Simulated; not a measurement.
**Two states of Pd$_{2}$BrF$_{3}$**

```
Pd Br F
1.0
     5.65177    0.05962    0.22350
     0.05962    5.42328    0.05360
     0.15261    0.03660    3.65964
Pd Br F
2 1 3
Direct
  0.00114 0.00735 0.98923
  0.50299 0.49827 0.50304
  0.31222 0.30145 0.99738
  0.19602 0.80714 0.50142
  0.69148 0.69654 0.99658
  0.80660 0.19695 0.49295
```

Level: PBE, with U_eff = 2.32 eV on Pd d, V = 0.25 eV between Pd d and F p within 2.761 Å (all-electron-ortho-atomic projectors); 420 eV; 3×4×5 Γ-centred mesh; fermi-dirac occupations (width 0.1 eV); the program, fixed geometry.

State A: Pd1 up, Pd2 down (collinear spin). State B: no moments (no spin polarisation).

Problem. Compare the two self-consistent states.

Solution. State A is lower by 77.1 meV an atom at zero smearing; in free energy at this smearing B lies +70.9 meV an atom from A.

```csv
state,free energy (meV/atom),largest moment in a small sphere (μB),net moment (μB/cell),gap on mesh (eV),pressure (GPa),largest force (eV/Å)
A,0.0,1.09,0.20,metal,-2.4,3.02
B,70.9,0.00,0.00,metal,-4.1,2.54
```

Origin: a cell with a point defect, so it need not be a known compound. Caveats: the k mesh is coarse if the cell is a metal; atoms or cell far from equilibrium.

Time and hardware: of two timed runs behind this (inputs of 6 atoms), the shorter took 15 s of wall time and the longer 34 s, on one thread (processor not recorded). The program was a development build.
